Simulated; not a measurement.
# In6Se6 sheet: levels of theory

Aim: for In6Se6 sheet, compare levels of theory; the runs are relaxing the atoms and single point.

Method: DFT LDA, scalar-relativistic, plane waves, PAW, and further levels as typed in the inputs.

1 further run of the same task is left out (it didn't finish).

## Step 1: The system as given

The structure is trigonal, space group P3m1 (No. 156). Conventional cell: a = 4.000 Å, b = 4.000 Å, c = 40.020 Å, α = 90.00°, β = 90.00°, γ = 120.00°. Se (site symmetry 3m) has 3 In at 2.65 Å as nearest neighbours. In (site symmetry 3m) is surrounded by 3 Se at 2.65 Å and 1 In at 2.79 Å. Only part of the 12 independent sites is listed.

As a file:

```cif
data_structure
_symmetry_space_group_name_H-M 'P 1'
_symmetry_Int_Tables_number 1
_cell_length_a 4.0000
_cell_length_b 4.0000
_cell_length_c 40.0200
_cell_angle_alpha 90.000
_cell_angle_beta 90.000
_cell_angle_gamma 120.000
_cell_volume 554.53
loop_
_atom_site_label
_atom_site_type_symbol
_atom_site_fract_x
_atom_site_fract_y
_atom_site_fract_z
_atom_site_occupancy
Se1 Se 0.33333 0.66667 0.22489 1
In1 In 0.00000 0.00000 0.25725 1
In2 In 0.00000 0.00000 0.32696 1
Se2 Se 0.33333 0.66667 0.35932 1
Se3 Se 0.00000 0.00000 0.43278 1
In3 In 0.66667 0.33333 0.46514 1
In4 In 0.66667 0.33333 0.53486 1
Se4 Se 0.00000 0.00000 0.56722 1
Se5 Se 0.66667 0.33333 0.64068 1
In5 In 0.33333 0.66667 0.67304 1
In6 In 0.33333 0.66667 0.74275 1
Se6 Se 0.66667 0.33333 0.77511 1
```

## Step 2: Relaxing the atoms: In6Se6 sheet, no spin

The input, input.yaml:

```yaml
crystal:
  lattice:
    - [4.0, 0.0, 0.0]
    - [-2.0, 3.4641016151, 0.0]
    - [0.0, 0.0, 40.02]
  atoms:
    - { symbol: Se, position: [0.3333333333, 0.6666666667, 0.2248875562] }
    - { symbol: In, position: [0.0, 0.0, 0.2572463768] }
    - { symbol: In, position: [0.0, 0.0, 0.3269615192] }
    - { symbol: Se, position: [0.3333333333, 0.6666666667, 0.3593203398] }
    - { symbol: Se, position: [0.0, 0.0, 0.4327836082] }
    - { symbol: In, position: [0.6666666667, 0.3333333333, 0.4651424288] }
    - { symbol: In, position: [0.6666666667, 0.3333333333, 0.5348575712] }
    - { symbol: Se, position: [0.0, 0.0, 0.5672163918] }
    - { symbol: Se, position: [0.6666666667, 0.3333333333, 0.6406796602] }
    - { symbol: In, position: [0.3333333333, 0.6666666667, 0.6730384808] }
    - { symbol: In, position: [0.3333333333, 0.6666666667, 0.7427536232] }
    - { symbol: Se, position: [0.6666666667, 0.3333333333, 0.7751124438] }
  periodic: [true, true, false]
scf:
  occupations: { method: gaussian, width: 0.02 }
  n_extra_bands: 6
output:
  forces: true
  stress: false
  write_density: true
  write_potential: true
  elf: true
  volumetric_format: npy
kpoints:
  mp_grid: { grid: [12, 12, 1] }
hamiltonian:
  xc: lda
relax:
  f_tol: 0.005
  max_steps: 100
```

Run with:

```sh
$ dft run input.yaml --threads 8 --pin off --max-ram 24576MiB --backend cpu --events-out ev --progress --plain --runs-dir out
```

The program printed:

```text
Warning: crystal.periodic: the lattice vector that does not repeat stood 0.000° off the slab's normal, 40.020 Å along it as the deck builds it. The run solves the slab on a vector along the normal, 67.840 Å long, with every atom where it was (on the deck's vector they left 18.00 Å outside them, and the widest stretch free of ions among them is 2.94 Å). A fractional position that the run reports is one of the run's cell, which starts as this one, and not of the deck's: it goes into a deck with that cell's vectors. The slab on that cell runs as it stands in a deck that lists each atom with its symbol and moment, types crystal.periodic and leaves out crystal.checkpoint, crystal.saddle_side, crystal.structure_sha256, crystal.space_group, crystal.setting, crystal.reduce_to_primitive, crystal.supercell, crystal.defects and each atom's wyckoff. Where those keys changed the vectors of the plane, lay the indices of each lattice_plane and lattice_line anew on these rows. Along the normal they count this vector already. An outside_sphere can name other atoms there (type this run's as sites). In the order of the run's atom list the slab is: crystal.lattice: [[4.0, 0.0, 0.0], [-2.0, 3.4641016151, 0.0], [0.0, -0.0, 67.840000003504]]; position: [0.33333333330000003, 0.6666666667000001, 0.13266509431985765]; position: [0.0, 0.0, 0.15175412734381272]; position: [0.0, 0.0, 0.19288030656999042]; position: [0.33333333330000003, 0.6666666667000001, 0.21196933959394548]; position: [0.0, 0.0, 0.25530660376281555]; position: [0.6666666667000001, 0.33333333330000003, 0.2743956367867707]; position: [0.6666666667000001, 0.33333333330000003, 0.3155218160129483]; position: [0.0, 0.0, 0.3346108490369034]; position: [0.6666666667000001, 0.33333333330000003, 0.3779481132057735]; position: [0.33333333330000003, 0.6666666667000001, 0.3970371462297285]; position: [0.33333333330000003, 0.6666666667000001, 0.43816332545590625]; position: [0.6666666667000001, 0.33333333330000003, 0.45725235847986134];
Warning: RAYON_NUM_THREADS=8 ignored (pool sized by the plan → 8); use --threads N
crystal.periodic: the lattice vector that does not repeat stood 0.000° off the slab's normal, 40.020 Å along it as the deck builds it. The run solves the slab on a vector along the normal, 67.840 Å long, with every atom where it was (on the deck's vector they left 18.00 Å outside them, and the widest stretch free of ions among them is 2.94 Å). A fractional position that the run reports is one of the run's cell, which starts as this one, and not of the deck's: it goes into a deck with that cell's vectors. The slab on that cell runs as it stands in a deck that lists each atom with its symbol and moment, types crystal.periodic and leaves out crystal.checkpoint, crystal.saddle_side, crystal.structure_sha256, crystal.space_group, crystal.setting, crystal.reduce_to_primitive, crystal.supercell, crystal.defects and each atom's wyckoff. Where those keys changed the vectors of the plane, lay the indices of each lattice_plane and lattice_line anew on these rows. Along the normal they count this vector already. An outside_sphere can name other atoms there (type this run's as sites). In the order of the run's atom list the slab is: crystal.lattice: [[4.0, 0.0, 0.0], [-2.0, 3.4641016151, 0.0], [0.0, -0.0, 67.840000003504]]; position: [0.33333333330000003, 0.6666666667000001, 0.13266509431985765]; position: [0.0, 0.0, 0.15175412734381272]; position: [0.0, 0.0, 0.19288030656999042]; position: [0.33333333330000003, 0.6666666667000001, 0.21196933959394548]; position: [0.0, 0.0, 0.25530660376281555]; position: [0.6666666667000001, 0.33333333330000003, 0.2743956367867707]; position: [0.6666666667000001, 0.33333333330000003, 0.3155218160129483]; position: [0.0, 0.0, 0.3346108490369034]; position: [0.6666666667000001, 0.33333333330000003, 0.3779481132057735]; position: [0.33333333330000003, 0.6666666667000001, 0.3970371462297285]; position: [0.33333333330000003, 0.6666666667000001, 0.43816332545590625]; position: [0.6666666667000001, 0.33333333330000003, 0.45725235847986134];
scf.n_extra_bands = 6 over 87 filled bands (N_el = 174.0): the run solves 93 bands
Engine: dft, x86_64-unknown-linux-gnu
Pseudopotentials: kind: paw
Pseudopotential: Se, paw, valence charge 16, recommended cutoff 420 eV (normal), Se.paw
Pseudopotential: In, paw, valence charge 13, recommended cutoff 420 eV (normal), In.paw
Functional definition: SPW92
  exchange = slater_x
  correlation = pw_c
Crystal: 12 atoms, lattice volume = 940.019 Å³
Basis set: ecut = 420 eV, 18491 PW (Γ)
Bands: 93, of which v1, the nominal top of the filled ones, is band 87 counted from 1 (86 counted from 0)
Symmetry: 6 space group operations
Space group: P3m1 (ITA 156), of the structure as read, at distance tolerance 9.8e-5 Å
k-points: 19 of 144 (time reversal used)
Non-local potential: Se, projectors of the file, l = 0: 2, l = 1: 2, l = 2: 3, l = 3: 1
Non-local potential: In, projectors of the file, l = 0: 2, l = 1: 2, l = 2: 2, l = 3: 2
PAW form: soft (Blöchl's): semilocal exchange-correlation on the pseudo side does not see the compensation charge
PAW frozen core: Se, regenerated for the run's functional, and the local potential with it (the file was generated under x = pbe(κ = 0.804, μ = 0.2195149727645171), c = pbe(β = 0.06672455060314922))
PAW frozen core: In, regenerated for the run's functional, and the local potential with it (the file was generated under x = pbe(κ = 0.804, μ = 0.2195149727645171), c = pbe(β = 0.06672455060314922))
PAW one-centre angular grid: Se, 590 points (default); XC on 64 Gauss nodes
PAW one-centre angular grid: In, 590 points (default); XC on 64 Gauss nodes
Initial density: superposition of atomic densities (neutral atoms: chi_scale 0, normalization atom), corrected by the library's trained network
Initial wavefunctions: pseudopotential atomic-orbital guess
Functional: x = slater, c = lda
SCF iter   1: F=—  HF=-65048.094661 eV  |F-HF|=—  |Δ(HF+E_count)|=         —  Δρ=4.19e-3  dr2=2.79e-1  ethr=1.77e-3  ⟨swp⟩=9.6  Hψ=8999  notcnv=0
preconditioner: auto → Resta (q_TF=auto, 2.060 Å⁻¹)  ε∞=2.1  [insulator: Δε(μ)=0.705 eV  Ē_g=12.059 eV  σ=0.020 eV  W_gap=1.00  n_scr=170 (ndim 8)  ℏωp=12.9 eV  f_vac=0.629  D(μ)=0.00/eV (n_scr^D=0)  ε∞_Penn≈2.1  vacuum switching on, ρ_ref=1.1e-2 e/Å³]
SCF iter   2: F=—  HF=-65048.061863 eV  |F-HF|=—  |Δ(HF+E_count)|=   3.28e-2  Δρ=2.10e-3  dr2=2.73e-1  ethr=1.61e-4  ⟨swp⟩=3.8  Hψ=3685  notcnv=0  defer=29
SCF iter   3: F=—  HF=-65048.042043 eV  |F-HF|=—  |Δ(HF+E_count)|=   1.98e-2  Δρ=1.38e-3  dr2=8.29e-2  ethr=1.57e-4  ⟨swp⟩=5.1  Hψ=3368  notcnv=0  defer=34
SCF iter   4: F=—  HF=-65048.034677 eV  |F-HF|=—  |Δ(HF+E_count)|=   7.37e-3  Δρ=7.10e-4  dr2=7.37e-3  ethr=4.77e-5  ⟨swp⟩=4.2  Hψ=2620  notcnv=0  defer=35
SCF iter   5: F=—  HF=-65048.033894 eV  |F-HF|=—  |Δ(HF+E_count)|=   7.83e-4  Δρ=2.61e-4  dr2=1.62e-3  ethr=4.23e-6  ⟨swp⟩=3.8  Hψ=3121  notcnv=0  defer=33
SCF iter   6: F=—  HF=-65048.033915 eV  |F-HF|=—  |Δ(HF+E_count)|=   2.17e-5  Δρ=1.42e-4  dr2=1.62e-3  ethr=9.34e-7  ⟨swp⟩=4.7  Hψ=2905  notcnv=0  defer=34
SCF iter   7: F=—  HF=-65048.033820 eV  |F-HF|=—  |Δ(HF+E_count)|=   9.59e-5  Δρ=7.32e-5  dr2=3.68e-4  ethr=9.30e-7  ⟨swp⟩=1.8  Hψ=2003  notcnv=0  defer=33
SCF iter   8: F=—  HF=-65048.033889 eV  |F-HF|=—  |Δ(HF+E_count)|=   6.97e-5  Δρ=2.19e-5  dr2=2.68e-5  ethr=2.12e-7  ⟨swp⟩=2.3  Hψ=2105  notcnv=0  defer=33
SCF iter   9: F=—  HF=-65048.033891 eV  |F-HF|=—  |Δ(HF+E_count)|=   1.36e-6  Δρ=1.66e-5  dr2=4.24e-6  ethr=1.54e-8  ⟨swp⟩=2.8  Hψ=2839  notcnv=0  defer=32
SCF iter  10: F=-65048.033889 eV  HF=-65048.033890 eV  |F-HF|=2.89e-7  |Δ(HF+E_count)|=   9.68e-7  Δρ=5.29e-6  dr2=5.07e-7  ethr=3.59e-10  ⟨swp⟩=11.8  Hψ=18379  notcnv=0
SCF 1 converged in 10 iterations: F = -65048.033889 eV  dr2 = 5.07e-7
relax step   1: F+E_penalty+E_count = -65048.03388936 eV  Δ(F+E_penalty+E_count) = +0.000e0 eV  max|allowed force component| = 3.238e-1 eV/Å  Δτ_max = 0.0000 Å  (10 SCF iters, dr2 threshold 6.25e-7 eV, accepted)
[... from here on, the SCF cycles and remarks between the steps are left out ...]
relax step   2: F+E_penalty+E_count = -65047.98695782 eV  Δ(F+E_penalty+E_count) = +4.693e-2 eV  max|allowed force component| = 3.511e-1 eV/Å  Δτ_max = 0.1909 Å  (9 SCF iters, dr2 threshold 6.55e-6 eV, rejected (line search))
relax step   3: F+E_penalty+E_count = -65048.08443408 eV  Δ(F+E_penalty+E_count) = -5.054e-2 eV  max|allowed force component| = 4.232e-2 eV/Å  Δτ_max = 0.0912 Å  (10 SCF iters, dr2 threshold 1.00e-7 eV, accepted)
relax step   4: F+E_penalty+E_count = -65048.09423006 eV  Δ(F+E_penalty+E_count) = -9.796e-3 eV  max|allowed force component| = 1.419e-2 eV/Å  Δτ_max = 0.0961 Å  (9 SCF iters, dr2 threshold 1.12e-7 eV, accepted)
relax step   5: F+E_penalty+E_count = -65048.09914586 eV  Δ(F+E_penalty+E_count) = -4.916e-3 eV  max|allowed force component| = 1.211e-2 eV/Å  Δτ_max = 0.1463 Å  (11 SCF iters, accepted)
relax step   6: F+E_penalty+E_count = -65048.09886999 eV  Δ(F+E_penalty+E_count) = +2.759e-4 eV  max|allowed force component| = 4.632e-2 eV/Å  Δτ_max = 0.0206 Å  (9 SCF iters, rejected (line search))
relax step   7: F+E_penalty+E_count = -65048.09935634 eV  Δ(F+E_penalty+E_count) = -2.105e-4 eV  max|allowed force component| = 2.354e-3 eV/Å  Δτ_max = 0.0099 Å  (9 SCF iters, accepted)
relax step   8: F+E_penalty+E_count = -65048.09946093 eV  Δ(F+E_penalty+E_count) = -1.046e-4 eV  max|allowed force component| = 1.123e-3 eV/Å  Δτ_max = 0.0176 Å  (9 SCF iters, accepted)
NSCF: frozen V_eff on 19 k-points
the band table was solved once a step of the walk had ended and its energy, with any forces and stress, was formed, with the checks that follow a solve (9012 applications of the Hamiltonian). They found nothing against the state; the energy, forces and stress were not computed again (output.eigenvalues in the input reference)
WARN: The output density's exchange-correlation potential varies sharply where the density is thin. Do not read a vacuum level from v_tot or v_xc, or from such a field of the output density. On a cell that repeats whose density bears no net charge and no dipole along the vacuum's axis use v_es (v_loc + v_h of the components); under efield.dipole_correction with no amplitude use v_es + v_field, which holds any external_charges[].barrier, or the levels of the report's work_function block, which leave it out; under a non-zero efield.amplitude the vacuum is tilted and has no level; on a cell that repeats and bears such a dipole with no correction it is tilted too, and efield.dipole_correction with no amplitude gives each side of its ramp a level where efield: is served; in a cell that repeats whose density bears a net charge (total_charge, or a fill off its count) it is curved and has none; of a slab under crystal.periodic whose density bears no net charge use v_es, which has a level on each side, short of where the two are joined; of another it falls or rises all the way out and has none; of a slab beside external_charges read slab_vacuum_level instead, which it has where they leave it neutral. The grid or the basis barely resolves most such structure, and the values can differ between equally converged runs; as a rule a tighter scf.convergence.dr2_threshold does not remove it. Where the density itself ripples (under the LDA too) a higher basis.ecutwfc lessens it. The files hold the spikes' plane waves up to the density's cutoff. Files: v_tot_of_output_density and the like, and their columns of v_z.tsv (output.write_potential); v_xc_of_output_density and the like, and their columns of v_comp_z.tsv (output.write_potential_components). Measured: with its Gaussian average of σ = 0.25 Å subtracted twice, the exchange-correlation potential is over 0.1 eV at 121 of the grid points where the equally averaged density (valence and model cores) is under 1e-3 e/Å³, and 0.209 eV at the most among them, at an averaged density of 1.6e-5 e/Å³. The input density's (outcome.potential() and, of a run that writes arrays, v_tot and v_xc) is over 0.1 eV, so measured, at 121 points of its own thin density, 0.210 eV at the most. See output.write_potential in the manual, Limitations
SCF converged after 9 iterations
Free energy (F): -65048.099461 eV
Harris-Foulkes:  -65048.099461 eV  (|F-HF|=1.95e-9)
Internal energy: -65048.099461 eV  (E = F + TS)
E sigma→0 (E₀):  -65048.099461 eV
Fermi energy:    -5.266272 eV
--- Per-component energies (eV) ---
  E_band       = -4961.113738
  E_kinetic    = 2178.828507
  E_local      = -1789241.573890  (includes V_loc(G=0)·N_el)
  E_nonlocal   = -1313.575203
  E_hartree    = 892576.318613
  E_xc         = -1902.043342
  E_vxc        = -1196.651055  (∫ρ·V_xc dr)
  E_paw        = -35055.380701  (= ΣΔE_a)
  E_vpaw       = -540.769139  (= ΣTr[D̂ρ^β])
  E_aug_tail   = -0.003490  (compensation charges beyond the density's cutoff)
  E_ewald      = 867694.318655
  E_core_change = 15.011392  (= ΣΔE_core)
  E_smearing   = -0.000000  (= −TS)
  E_closure    = 0.000000  (closes the sum)
  Σ components = -65048.099461   (vs F -65048.099461, Δ=0.00e0)
--- Forces (eV/Å), atoms counted from 1 ---
  atom   1  Se     0.00000000     0.00000000     0.00016339
  atom   2  In     0.00000000    -0.00000000     0.00073524
  atom   3  In     0.00000000    -0.00000000    -0.00050357
  atom   4  Se    -0.00000000     0.00000000     0.00030872
  atom   5  Se     0.00000000     0.00000000     0.00028356
  atom   6  In     0.00000000    -0.00000000     0.00063818
  atom   7  In     0.00000000    -0.00000000    -0.00113199
  atom   8  Se     0.00000000     0.00000000    -0.00087054
  atom   9  Se     0.00000000     0.00000000     0.00080280
  atom  10  In     0.00000000    -0.00000000     0.00071912
  atom  11  In     0.00000000    -0.00000000    -0.00085641
  atom  12  Se     0.00000000     0.00000000    -0.00039131
  max |Σ_I F_I| component: 1.03e-4 eV/Å
--- Band table (eV; the first three rows and the last of 19) ---
  k-point 0: bands = ["-53.1116", "-53.1116", "-53.1092", "-53.1092", "-53.1039", "-53.1039", "-53.0994", "-53.0994", "-53.0801", "-53.0801", "-53.0798", "-53.0798", "-53.0747", "-53.0747", "-53.0688", "-53.0687", "-53.0687", "-53.0685", "-53.0681", "-53.0681", "-53.0639", "-53.0609", "-53.0609", "-53.0574", "-53.0305", "-53.0305", "-53.0238", "-53.0238", "-53.0166", "-53.0101", "-20.2295", "-20.2232", "-20.2136", "-20.0055", "-20.0055", "-19.9993", "-19.9993", "-19.9892", "-19.9892", "-19.9027", "-19.9027", "-19.8964", "-19.8964", "-19.8958", "-19.8958", "-19.8897", "-19.8897", "-19.8862", "-19.8862", "-19.8795", "-19.8795", "-19.7274", "-19.7094", "-19.7002", "-19.6981", "-19.6981", "-19.6910", "-19.6910", "-19.6806", "-19.6806", "-19.1352", "-19.0495", "-18.8520", "-18.8128", "-18.6759", "-18.6044", "-11.8778", "-11.7081", "-11.5500", "-9.6833", "-9.2830", "-8.9055", "-6.8752", "-6.8752", "-6.8362", "-6.8362", "-6.8244", "-6.6759", "-6.6759", "-6.6637", "-6.6637", "-6.5894", "-6.5894", "-6.5534", "-6.5534", "-6.2880", "-5.6529", "-4.9679", "-4.3799", "-3.8988", "-3.4690", "-3.4142", "-3.4012"]
[... 3 lines left out ...]
--- Relaxed structure (8 steps of the walk, 6 accepted, 0 SCFs on fresh bases) ---
  F+E_penalty+E_count = -65048.09946093 eV   max|allowed force component| = 1.123e-3 eV/Å
  cell:  # Å, volume = 940.0186 Å³
    - [3.9999999999782023, 0.0, 0.0]
    - [-1.9999999999891012, 3.4641016151188775, 0.0]
    - [0.0, 0.0, 67.840000003504]
  atoms:
    - { symbol: Se, position: [0.33333333333333337, 0.6666666666666667, 0.13719246118086995] }
    - { symbol: In, position: [9.710948538183596e-18, 2.77455672519531e-18, 0.155582457787082] }
    - { symbol: In, position: [7.937045888290408e-18, 2.2677273966543977e-18, 0.19600931444026082] }
    - { symbol: Se, position: [0.33333333333333337, 0.6666666666666667, 0.21447680185461646] }
    - { symbol: Se, position: [2.5239215267182605e-18, 7.211204362052182e-19, 0.2563016049801699] }
    - { symbol: In, position: [0.6666666666666667, 0.33333333333333337, 0.2747423136125558] }
    - { symbol: In, position: [0.6666666666666667, 0.33333333333333337, 0.31518673299368966] }
    - { symbol: Se, position: [-2.447292741268562e-18, -6.992264975053047e-19, 0.333646057053077] }
    - { symbol: Se, position: [0.6666666666666667, 0.33333333333333337, 0.37544346405791224] }
    - { symbol: In, position: [0.33333333333333337, 0.6666666666666667, 0.39389539543307917] }
    - { symbol: In, position: [0.33333333333333337, 0.6666666666666667, 0.43431780876722287] }
    - { symbol: Se, position: [0.6666666666666667, 0.33333333333333337, 0.45271030463777795] }
```

Wall time 90 s (8 threads of AMD EPYC 9R45 (Zen 5), shared host); peak memory 4.2 GiB.

Relaxation path:

```
step  energy from step 1 (eV/cell)  largest force component (eV/Å)
   1                        0.0000                          0.3238
   2                        0.0469                          0.3511
   3                       -0.0505                          0.0423
   4                       -0.0603                          0.0142
   5                       -0.0653                          0.0121
   6                       -0.0650                          0.0463
   7                       -0.0655                          0.0024
   8                       -0.0656                          0.0011
```

Step 1 is the start. Steps 2, 6 were tried and not accepted.

Density in a lattice plane of the grid's cell (edges 4.00 and 67.84 Å, at 0.000 of the third edge), which holds In and Se.

Values in e/Å³, 12 rows by 6 columns:
```
 0.00  0.00  0.00  0.00  0.00  0.00
 0.00  0.00  0.00  0.00  0.00  0.00
 0.00  0.00  0.00  0.00  0.00  0.00
 0.00  0.00  0.00  0.00  0.00  0.00
 0.00  0.00  0.00  0.00  0.00  0.00
 0.00  0.00  0.00  0.00  0.00  0.00
 0.02  0.03  0.06  0.09  0.06  0.03
41.50  2.29  0.23  0.07  0.23  2.29
 9.59  1.14  0.16  0.04  0.16  1.14
 1.79  0.55  0.09  0.04  0.09  0.55
 0.00  0.00  0.00  0.00  0.00  0.00
 0.00  0.00  0.00  0.00  0.00  0.00
```
Columns run along the first of these edges and rows up along the second, over one cell in 6 and 12 even steps from the bottom left corner. Atoms in the plane (fractional): In at (0.00, 0.16), In at (0.00, 0.20), Se at (0.00, 0.26), Se at (1.00, 0.33).

ELF in the same plane.

Ten even steps from '0' (0.00) to '9' (0.85):
```
000000
000000
000000
000000
000000
000000
000000
000000
000000
000000
016861
012221
981018
003430
696069
023532
023632
000000
000000
000000
```
Columns run along the first of these edges and rows up along the second, over one cell in 6 and 20 even steps from the bottom left corner. Atoms in the plane (fractional): In at (0.00, 0.16), In at (0.00, 0.20), Se at (0.00, 0.26), Se at (1.00, 0.33).

Both are smooth fields of the valence electrons: close to the nuclei they are not physical.

Outside the cores ELF peaks at 0.88 beside Se, off the lines to its neighbours, 0.9 Å from Se; 0.81 on the Se–In line, 0.9 Å from Se; 0.80 in the shell around Se, 0.8 Å from Se.

[end of part 1 of 2]
